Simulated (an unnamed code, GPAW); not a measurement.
## C(111) with CHCl2 on 25 % of the top atoms and H on the rest: bands and core levels

Aim: core-level components, unfolded bands and work function of C(111) with CHCl2 on 25 % of the top atoms and H on the rest.

Program: the unnamed code and GPAW 26.7.0. Level of theory: DFT, PBE, plane-wave PAW, default files, scalar-relativistic, in the first sound run; inputs show where later runs differ. Results are calculated unless marked as measured.

### Step 1. Set-up

The cell holds 35 atoms: 2 Cl, 8 H and 25 C. Cell: a = 5.044 Å, b = 5.044 Å, c = 21.808 Å, α = 90.0°, β = 90.0°, γ = 60.0°. It derives from C. How the cell was made: terminated face; group: CHCl2; share of top atoms: 0.25; rest: H; oxygen in back bonds: 0; lower face: H. Regions: ad, 7 atoms (1 C, 2 Cl and 4 H); L1, 4 atoms (4 C); L2, 4 atoms (4 C); L3, 4 atoms (4 C); mid, 4 atoms (4 C); rest, 12 atoms (8 C and 4 H). Vacuum lies along c.

### Step 2. Relaxing the atoms

The cut or typed positions aren't at rest, and spectra shift with geometry, so the relaxation comes first. 12 atoms are held to stand for the bulk. A dipole correction cancels the field between unlike faces.

Input file input.yaml:

```yaml
crystal:
  lattice:
    - [5.044499777, 0.0, 0.0]
    - [2.5222498885, 4.3686649563, 0.0]
    - [0.0, 0.0, 21.8081889229]
  atoms:
    - { symbol: Cl, position: [7.5904e-05, 0.332708612, 0.679019655] }
    - { symbol: Cl, position: [0.667216425, 7.4022e-05, 0.679019655] }
    - { symbol: H, position: [0.205607609, 0.79434781, 0.668605219] }
    - { symbol: C, position: [0.0, 0.0, 0.651758336] }
    - { symbol: H, position: [0.5, 0.0, 0.631123885] }
    - { symbol: H, position: [0.0, 0.5, 0.631123885] }
    - { symbol: H, position: [0.5, 0.5, 0.631123885] }
    - { symbol: C, position: [0.0, 0.0, 0.584352464] }
    - { symbol: C, position: [0.5, 0.0, 0.584352464] }
    - { symbol: C, position: [0.0, 0.5, 0.584352464] }
    - { symbol: C, position: [0.5, 0.5, 0.584352464] }
    - { symbol: C, position: [0.833333333, 0.333333333, 0.560744263] }
    - { symbol: C, position: [0.333333333, 0.333333333, 0.560744263] }
    - { symbol: C, position: [0.833333333, 0.833333333, 0.560744263] }
    - { symbol: C, position: [0.333333333, 0.833333333, 0.560744263] }
    - { symbol: C, position: [0.833333333, 0.333333333, 0.48991966] }
    - { symbol: C, position: [0.333333333, 0.333333333, 0.48991966] }
    - { symbol: C, position: [0.833333333, 0.833333333, 0.48991966] }
    - { symbol: C, position: [0.333333333, 0.833333333, 0.48991966] }
    - { symbol: C, position: [0.166666667, 0.166666667, 0.46631146] }
    - { symbol: C, position: [0.666666667, 0.166666667, 0.46631146] }
    - { symbol: C, position: [0.166666667, 0.666666667, 0.46631146] }
    - { symbol: C, position: [0.666666667, 0.666666667, 0.46631146] }
    - { symbol: C, position: [0.166666667, 0.166666667, 0.395486857] }
    - { symbol: C, position: [0.666666667, 0.166666667, 0.395486857] }
    - { symbol: C, position: [0.166666667, 0.666666667, 0.395486857] }
    - { symbol: C, position: [0.666666667, 0.666666667, 0.395486857] }
    - { symbol: C, position: [0.0, 0.0, 0.371878657] }
    - { symbol: C, position: [0.5, 0.0, 0.371878657] }
    - { symbol: C, position: [0.0, 0.5, 0.371878657] }
    - { symbol: C, position: [0.5, 0.5, 0.371878657] }
    - { symbol: H, position: [0.0, 0.0, 0.320980345] }
    - { symbol: H, position: [0.5, 0.0, 0.320980345] }
    - { symbol: H, position: [0.0, 0.5, 0.320980345] }
    - { symbol: H, position: [0.5, 0.5, 0.320980345] }
kpoints:
  mp_grid: { grid: [6, 6, 1] }
scf:
  occupations: { method: fermi_dirac, width: 0.02 }
  n_extra_bands: 25
hamiltonian:
  xc: pbe
  pseudopotentials: { kind: paw }
output:
  forces: true
  write_potential: true
  volumetric_format: []
efield:
  axis: 3
  dipole_correction: true
relax:
  f_tol: 0.03
  max_steps: 70
  constraints: [{ sites: [23, 24, 25, 26, 27, 28, 29, 30, 31, 32, 33, 34] }]
```

Run with:

```bash
> dft run input.yaml --threads 8 --pin off --max-ram 24576MiB --backend cpu --events-out ev --progress --plain --runs-dir out
```

Numbers of over 12 decimals in the logs are rounded to 6 here.

What it wrote:

```text
scf.n_extra_bands = 25 over 61 filled bands (N_el = 122.0): the run solves 86 bands
Engine: dft, aarch64-unknown-linux-gnu
Pseudopotentials: kind: paw
Pseudopotential: Cl, paw, valence charge 7, recommended cutoff 420 eV (normal), Cl.paw
Pseudopotential: H, paw, valence charge 1, recommended cutoff 420 eV (normal), H.paw
Pseudopotential: C, paw, valence charge 4, recommended cutoff 420 eV (normal), C.paw
Functional definition: PBE
  parameter kappa = 0.804
  parameter beta = 0.066725
  exchange = pbe_x(kappa = kappa, mu = beta*pi^2/3)
  correlation = pbe_c(beta = beta)
Crystal: 35 atoms, lattice volume = 480.603 Å³
Basis set: ecut = 420 eV, 9499 PW (Γ), exchange–correlation on 72×72×300 points (8 copies of the dense FFT grid, shifted against one another)
Bands: 86, of which v1, the nominal top of the filled ones, is band 61 counted from 1 (60 counted from 0)
Symmetry: 1 space group operations
Space group: P1 (ITA 1), of the structure as read, at distance tolerance 7.8e-5 Å
k-points: 20 of 36 (time reversal used)
Non-local potential: Cl, projectors of the file, l = 0: 2, l = 1: 2, l = 2: 2
Non-local potential: H, projectors of the file, l = 0: 2, l = 1: 1
Non-local potential: C, projectors of the file, l = 0: 2, l = 1: 2, l = 2: 1
PAW form: soft (Blöchl's): semilocal exchange-correlation on the pseudo side does not see the compensation charge
PAW one-centre angular grid: Cl, 110 points (default); XC on 64 Gauss nodes
PAW one-centre angular grid: H, 110 points (default); XC on 64 Gauss nodes
PAW one-centre angular grid: C, 110 points (default); XC on 64 Gauss nodes
Initial density: superposition of atomic densities (neutral atoms: chi_scale 0, normalization atom), corrected by the library's trained network
Initial wavefunctions: pseudopotential atomic-orbital guess
Functional: x = pbe(κ = 0.804, μ = 0.219515), c = pbe(β = 0.066725)
SCF iter   1: F=—  HF=-8549.569718 eV  |F-HF|=—  |Δ(HF+E_count)|=         —  Δρ=1.01e-2  dr2=9.46e-1  ethr=1.77e-3  p=0.232 e·Å  D=8.72e-2 V/Å  ΔV_dip=-1.90 eV  dr2_dipole=3.75e-1  V_vac-E_F(+/−)=2.78/4.69 eV  ⟨swp⟩=16.1  Hψ=14032  notcnv=0  defer=248
efield: sawtooth ramp at fractional position 0.9500 (placed from the atoms, in the widest stretch of the axis that holds none; the zero of the levels goes with the place), width 0.1000; the density the first Hamiltonian is built on has a dipole p = 0.232 e·Å; the dipole correction subtracts the counter field D = 8.72e-2 V/Å, which shifts the + side's vacuum level by -1.90 eV against the − side's; the planar-averaged density in the ramp window peaks in size at 1.3e-4 e/Å³
preconditioner: auto → Resta (q_TF=auto, 2.171 Å⁻¹)  ε∞=2.6  [insulator: Δε(μ)=0.640 eV  Ē_g=14.936 eV  σ=0.020 eV  W_gap=1.00  n_scr=80 (ndim 8)  ℏωp=18.7 eV  f_vac=0.532  D(μ)=0.00/eV (n_scr^D=0)  ε∞_Penn≈2.6  vacuum switching on, ρ_ref=1.6e-2 e/Å³]
SCF iter   2: F=—  HF=-8549.296662 eV  |F-HF|=—  |Δ(HF+E_count)|=   2.73e-1  Δρ=4.83e-3  dr2=9.71e-2  ethr=7.75e-4  p=-0.085 e·Å  D=-3.20e-2 V/Å  ΔV_dip=0.70 eV  dr2_dipole=4.22e-3  V_vac-E_F(+/−)=3.68/2.98 eV  ⟨swp⟩=3.6  Hψ=2865  notcnv=0  defer=393
SCF iter   3: F=—  HF=-8549.283779 eV  |F-HF|=—  |Δ(HF+E_count)|=   1.29e-2  Δρ=2.25e-3  dr2=1.55e-2  ethr=7.96e-5  p=-0.074 e·Å  D=-2.79e-2 V/Å  ΔV_dip=0.61 eV  dr2_dipole=1.30e-3  V_vac-E_F(+/−)=3.76/3.15 eV  ⟨swp⟩=4.0  Hψ=2924  notcnv=0  defer=400
SCF iter   4: F=—  HF=-8549.282690 eV  |F-HF|=—  |Δ(HF+E_count)|=   1.09e-3  Δρ=8.28e-4  dr2=3.96e-3  ethr=1.27e-5  p=-0.118 e·Å  D=-4.43e-2 V/Å  ΔV_dip=0.97 eV  dr2_dipole=3.49e-5  V_vac-E_F(+/−)=3.95/2.99 eV  ⟨swp⟩=3.9  Hψ=2973  notcnv=0  defer=400
SCF iter   5: F=—  HF=-8549.282160 eV  |F-HF|=—  |Δ(HF+E_count)|=   5.30e-4  Δρ=1.60e-4  dr2=1.26e-4  ethr=3.24e-6  p=-0.125 e·Å  D=-4.70e-2 V/Å  ΔV_dip=1.02 eV  dr2_dipole=6.60e-6  V_vac-E_F(+/−)=3.99/2.97 eV  ⟨swp⟩=3.1  Hψ=2689  notcnv=0  defer=402
SCF iter   6: F=-8549.282197 eV  HF=-8549.282195 eV  |F-HF|=1.14e-6  |Δ(HF+E_count)|=   3.51e-5  Δρ=4.86e-5  dr2=1.16e-5  ethr=1.84e-8  p=-0.128 e·Å  D=-4.83e-2 V/Å  ΔV_dip=1.05 eV  dr2_dipole=5.64e-8  V_vac-E_F(+/−)=4.01/2.95 eV  ⟨swp⟩=11.6  Hψ=17009  notcnv=0
SCF 1 converged in 6 iterations: F = -8549.282197 eV  dr2 = 1.16e-5
  greatest PAW one-centre occupation: 0.922 electrons in one spin orbital (limit 2), on the Cl atom at site 1 (counted from 0), in its partial waves of l = 0
relax step   1: F+E_penalty+E_count = -8549.28219664 eV  Δ(F+E_penalty+E_count) = +0.000e0 eV  max|allowed force component| = 1.229e1 eV/Å  Δτ_max = 0.0000 Å  (6 SCF iters, dr2 threshold 2.25e-5 eV, accepted)
Initial density: handed on by an earlier stage of this run
Initial wavefunctions: those handed on with the density
iter 1 solved again at ethr=2.23e-4 eV; its pass at ethr=3.10e-3 eV (dr2=2.72e-1 eV) is discarded
SCF iter   1: F=—  HF=-8554.233449 eV  |F-HF|=—  |Δ(HF+E_count)|=         —  Δρ=1.02e-2  dr2=2.74e-1  ethr=2.23e-4  p=-0.128 e·Å  D=-4.83e-2 V/Å  ΔV_dip=1.05 eV  dr2_dipole=7.48e-3  V_vac-E_F(+/−)=3.89/2.84 eV  ⟨swp⟩=1.9  Hψ=7384  notcnv=0  defer=400
efield: sawtooth ramp at fractional position 0.9500 (handed on by an earlier solve), width 0.1000; the density the first Hamiltonian is built on has a dipole p = -0.128 e·Å; the dipole correction subtracts the counter field D = -4.83e-2 V/Å, which shifts the + side's vacuum level by +1.05 eV against the − side's; the planar-averaged density in the ramp window peaks in size at 3.6e-6 e/Å³
preconditioner: auto → Resta (q_TF=auto, 2.171 Å⁻¹)  ε∞=2.6  [insulator: Δε(μ)=1.886 eV  Ē_g=14.939 eV  σ=0.020 eV  W_gap=1.00  n_scr=80 (ndim 8)  ℏωp=18.7 eV  f_vac=0.528  D(μ)=0.00/eV (n_scr^D=0)  ε∞_Penn≈2.6  vacuum switching on, ρ_ref=1.6e-2 e/Å³]
SCF iter   2: F=—  HF=-8554.184306 eV  |F-HF|=—  |Δ(HF+E_count)|=   4.91e-2  Δρ=4.74e-3  dr2=4.68e-2  ethr=2.23e-4  p=-0.086 e·Å  D=-3.23e-2 V/Å  ΔV_dip=0.71 eV  dr2_dipole=7.46e-4  V_vac-E_F(+/−)=3.69/2.99 eV  ⟨swp⟩=2.5  Hψ=2154  notcnv=0  defer=400
SCF iter   3: F=—  HF=-8554.180903 eV  |F-HF|=—  |Δ(HF+E_count)|=   3.40e-3  Δρ=1.36e-3  dr2=5.89e-3  ethr=3.84e-5  p=-0.108 e·Å  D=-4.06e-2 V/Å  ΔV_dip=0.88 eV  dr2_dipole=1.01e-3  V_vac-E_F(+/−)=3.74/2.86 eV  ⟨swp⟩=3.2  Hψ=3230  notcnv=0  defer=403
SCF iter   4: F=—  HF=-8554.180800 eV  |F-HF|=—  |Δ(HF+E_count)|=   1.03e-4  Δρ=2.64e-4  dr2=2.88e-4  ethr=4.82e-6  p=-0.092 e·Å  D=-3.46e-2 V/Å  ΔV_dip=0.75 eV  dr2_dipole=2.50e-5  V_vac-E_F(+/−)=3.67/2.92 eV  ⟨swp⟩=2.2  Hψ=2666  notcnv=0  defer=404
[...]
SCF iter   4: F=—  HF=-8557.321694 eV  |F-HF|=—  |Δ(HF+E_count)|=   1.91e-4  Δρ=1.63e-5  dr2=8.56e-7  ethr=1.57e-8  p=-0.165 e·Å  D=-6.21e-2 V/Å  ΔV_dip=1.35 eV  dr2_dipole=1.83e-9  V_vac-E_F(+/−)=3.69/2.34 eV  ⟨swp⟩=2.0  Hψ=2385  notcnv=0  defer=398
SCF iter   5: F=-8557.321694 eV  HF=-8557.321694 eV  |F-HF|=8.57e-9  |Δ(HF+E_count)|=   9.33e-8  Δρ=4.21e-6  dr2=8.26e-8  ethr=8.20e-11  p=-0.165 e·Å  D=-6.21e-2 V/Å  ΔV_dip=1.35 eV  dr2_dipole=1.40e-9  V_vac-E_F(+/−)=3.69/2.34 eV  ⟨swp⟩=11.2  Hψ=13909  notcnv=0
SCF 9 converged in 5 iterations: F = -8557.321694 eV  dr2 = 8.26e-8
relax step   9: F+E_penalty+E_count = -8557.32169443 eV  Δ(F+E_penalty+E_count) = -5.448e-4 eV  max|allowed force component| = 2.743e-2 eV/Å  Δτ_max = 0.0086 Å  (5 SCF iters, accepted)
NSCF: frozen V_eff on 20 k-points
the band table was solved once a step of the walk had ended and its energy, with any forces and stress, was formed, with the checks that follow a solve (13067 applications of the Hamiltonian). They found nothing against the state; the energy, forces and stress were not computed again (output.eigenvalues in the input reference)
WARN: The output density's exchange-correlation potential varies sharply where the density is thin. Do not read a vacuum level from v_tot or v_xc, or from such a field of the output density. On a cell that repeats whose density bears no net charge and no dipole along the vacuum's axis use v_es (v_loc + v_h of the components); under efield.dipole_correction with no amplitude use v_es + v_field, which holds any externa [...]
SCF converged after 5 iterations
Free energy (F): -8557.321694 eV
Harris-Foulkes:  -8557.321694 eV  (|F-HF|=8.57e-9)
Internal energy: -8557.321694 eV  (E = F + TS)
E sigma→0 (E₀):  -8557.321694 eV
Fermi energy:    3.295845 eV
Dipole field:    D = -0.062076 V/Å  (p = -0.164872 e·Å, saw-weighted, corrected)
Work function:   Φ+ = 3.6909 eV   Φ− = 2.3371 eV
Levels:          The Fermi level and band energies are counted from a zero that moves with the ramp; work functions are not
--- Per-component energies (eV) ---
  E_band       = -773.768070
  E_kinetic    = 2735.480552
  E_local      = -84537.627952  (includes V_loc(G=0)·N_el)
  E_nonlocal   = 738.446429
  E_hartree    = 41149.957519
  E_xc         = -1502.622690
  E_vxc        = -1846.500292  (∫ρ·V_xc dr)
  E_paw        = -3803.195189  (= ΣΔE_a)
  E_vpaw       = -165.310731  (= ΣTr[D̂ρ^β])
  E_aug_tail   = -0.010580  (compensation charges beyond the density's cutoff)
  E_efield     = 0.005117  (sawtooth field / dipole correction)
  E_vefield    = 1.867347  (∫n·V_field dr)
  E_ewald      = 36662.245100
  E_smearing   = -0.000000  (= −TS)
  E_closure    = 0.000000  (closes the sum)
  Σ components = -8557.321694   (vs F -8557.321694, Δ=0.00e0)
--- Forces (eV/Å), atoms counted from 1 ---
  atom   1  Cl    -0.00228293     0.00067693    -0.00725604
  atom   2  Cl     0.00116439    -0.00272751     0.00741087
  atom   3  H      0.00409515    -0.00944246     0.01588216
  atom   4  C     -0.00238402    -0.00677223    -0.01519369
  atom   5  H      0.00308846     0.00150337    -0.00158341
  atom   6  H      0.00237270    -0.00280824    -0.00416036
  atom   7  H     -0.00110319    -0.00906912     0.01664651
  atom   8  C      0.00015287    -0.00003312    -0.01451286
  atom   9  C     -0.01062855    -0.01226107    -0.01138796
  atom  10  C     -0.00338528     0.01424282     0.00680769
  atom  11  C     -0.01008642     0.01998907    -0.00681829
  atom  12  C      0.01659567    -0.01457781    -0.00360447
  atom  13  C     -0.00902800    -0.00942541    -0.01246209
  atom  14  C      0.00728519     0.00766159     0.01492784
  atom  15  C      0.00126812     0.02743333    -0.00468467
  atom  16  C      0.00079843    -0.00732878    -0.00424940
  atom  17  C     -0.00015815    -0.00822615     0.00301465
  atom  18  C      0.00158102     0.00976333     0.00269817
  atom  19  C     -0.00183726     0.01008105     0.00634320
  atom  20  C      0.00313694     0.00080573     0.00057844
  atom  21  C     -0.00358395     0.00790417    -0.00466011
  atom  22  C      0.00641851    -0.00786789     0.00397182
  atom  23  C     -0.00537291    -0.00366200     0.00478648
  atom  24  C     -0.06357908    -0.06980825    -0.93120104
  atom  25  C      0.07713378    -0.01850827    -0.98997516
  atom  26  C     -0.00734519     0.08910789    -0.99164256
  atom  27  C     -0.00478981    -0.00530675    -0.65258775
  atom  28  C     -0.00030739     0.00008749     0.69973100
  atom  29  C     -0.00013634     0.00116979     0.81439783
  atom  30  C      0.00141242    -0.00002646     0.81887645
  atom  31  C     -0.00083749    -0.00179656     0.80256643
  atom  32  H      0.00052278     0.00102023     0.10363228
  atom  33  H      0.00088446    -0.00583785     0.11089056
  atom  34  H     -0.00535069    -0.00047309     0.11198249
  atom  35  H      0.00415488     0.00474459     0.11064497
  max |Σ_I F_I| component: 2.32e-4 eV/Å
--- Band table (eV; the first three rows and the last of 20) ---
  k-point 0: bands = [... 57 lower, 0.8555, 1.0164, 1.9058, 1.9092, 4.8172, 4.9689, 5.5471, 6.2560, ... 21 higher]
  k-point 1: bands = [... 57 lower, 0.5469, 0.8929, 1.2027, 1.6501, 4.9539, 5.0409, 5.4898, 6.4515, ... 21 higher]
  k-point 2: bands = [... 57 lower, -0.1941, 0.0438, 0.6899, 0.9968, 5.0738, 5.4032, 5.4837, 6.8824, ... 21 higher]
  k-point 19: bands = [... 57 lower, -0.0244, 0.2001, 0.2527, 0.5093, 4.6705, 5.4062, 6.2219, 6.2392, ... 21 higher]
--- Relaxed structure (9 steps of the walk, 9 accepted, 0 SCFs on fresh bases) ---
  F+E_penalty+E_count = -8557.32169443 eV   max|allowed force component| = 2.743e-2 eV/Å
  atoms:
    - { symbol: Cl, position: [0.075039, 0.231916, 0.711795] }
    - { symbol: Cl, position: [0.767975, -0.080740, 0.711481] }
    - { symbol: H, position: [0.246171, 0.752825, 0.671671] }
    - { symbol: C, position: [0.033811, -0.035397, 0.663443] }
    - { symbol: H, position: [0.491248, 0.00919894, 0.632078] }
    - { symbol: H, position: [0.00280739, 0.502840, 0.632074] }
    - { symbol: H, position: [0.512474, 0.480824, 0.633144] }
    - { symbol: C, position: [-0.000880702, 0.00102847, 0.588141] }
    - { symbol: C, position: [0.497133, 0.0018957, 0.582282] }
    - { symbol: C, position: [0.000249116, 0.501923, 0.582276] }
    - { symbol: C, position: [0.502361, 0.496395, 0.582861] }
    - { symbol: C, position: [0.834890, 0.332161, 0.561803] }
    - { symbol: C, position: [0.332931, 0.333672, 0.559607] }
    - { symbol: C, position: [0.832168, 0.835207, 0.561574] }
    - { symbol: C, position: [0.332856, 0.832208, 0.561892] }
    - { symbol: C, position: [0.834926, 0.330599, 0.490250] }
    - { symbol: C, position: [0.333330, 0.333750, 0.489317] }
    - { symbol: C, position: [0.834169, 0.835335, 0.490163] }
    - { symbol: C, position: [0.331068, 0.833429, 0.490286] }
    - { symbol: C, position: [0.166780, 0.166134, 0.466294] }
    - { symbol: C, position: [0.666967, 0.166761, 0.466139] }
    - { symbol: C, position: [0.166236, 0.667077, 0.466139] }
    - { symbol: C, position: [0.666820, 0.666486, 0.467069] }
    - { symbol: C, position: [0.166667, 0.166667, 0.395486857] }
    - { symbol: C, position: [0.666667, 0.166667, 0.395486857] }
    - { symbol: C, position: [0.166666667, 0.666667, 0.395486857] }
    - { symbol: C, position: [0.666667, 0.666667, 0.395486857] }
    - { symbol: C, position: [0.0, 0.0, 0.371879] }
    - { symbol: C, position: [0.5, 0.0, 0.371879] }
    - { symbol: C, position: [-5.551115123125783e-17, 0.500000, 0.371879] }
    - { symbol: C, position: [0.500000, 0.500000, 0.371879] }
    - { symbol: H, position: [0.0, 0.0, 0.320980345] }
    - { symbol: H, position: [0.5, 0.0, 0.320980345] }
    - { symbol: H, position: [-5.551115123125783e-17, 0.500000, 0.320980345] }
    - { symbol: H, position: [0.500000, 0.500000, 0.320980345] }
```

It took 77 s on 8 threads of Arm Neoverse V2, shared host; peak memory 2 GiB.

Step by step:

| step | energy less that of the first step (eV) | largest force component (eV/Å) |
| --- | --- | --- |
| 1 | 0.0000 | 12.2897 |
| 2 | -4.8987 | 6.2562 |
| 3 | -6.9706 | 2.5965 |
| 4 | -7.7436 | 0.8558 |
| 5 | -7.9827 | 0.6721 |
| 6 | -8.0192 | 0.2779 |
| 7 | -8.0260 | 0.2065 |
| 8 | -8.0390 | 0.0718 |
| 9 | -8.0395 | 0.0274 |

The atoms that moved most (Å):

| atom | dx | dy | dz | length |
| --- | --- | --- | --- | --- |
| Cl1 | 0.124 | -0.440 | 0.715 | 0.849 |
| Cl2 | 0.304 | -0.353 | 0.708 | 0.848 |
| C4 | 0.081 | -0.155 | 0.255 | 0.309 |
| H3 | 0.100 | -0.181 | 0.067 | 0.218 |
| H7 | 0.015 | -0.084 | 0.044 | 0.096 |
| C8 | -0.002 | 0.004 | 0.083 | 0.083 |
| H5 | -0.021 | 0.040 | 0.021 | 0.050 |
| C9 | -0.010 | 0.008 | -0.045 | 0.047 |

Numbers from this step:

* free energy: -8557.3217 eV
* Fermi energy: 3.296 eV
* symmetry operations: 1
* gap on the k-mesh: 2.761 eV
* ionisation potential, upper face: 5.078 eV
* upper vacuum level less the lowest empty level (Kohn–Sham affinity): 2.317 eV
* ionisation potential, lower face: 3.724 eV

The relaxation ends 230 meV an atom lower, with a largest force component of 0.027 eV/Å on the free atoms.

(Part 1 of 4 ends here.)

[Logs are printed without paths, hosts, clocks, repeated set-up lines and the standing remarks that a program may print on its own settings, such as how far it seeks lower states.]

[Hosts, paths, dates, database ids (printed as entryN), source tags and the programs' standing remarks are cut or masked in the printed files.]

[Maps of the electrostatic potential energy from the unnamed code leave out the sawtooth potential of an applied field or a dipole correction, so their vacuum need not be flat; work functions include it.]
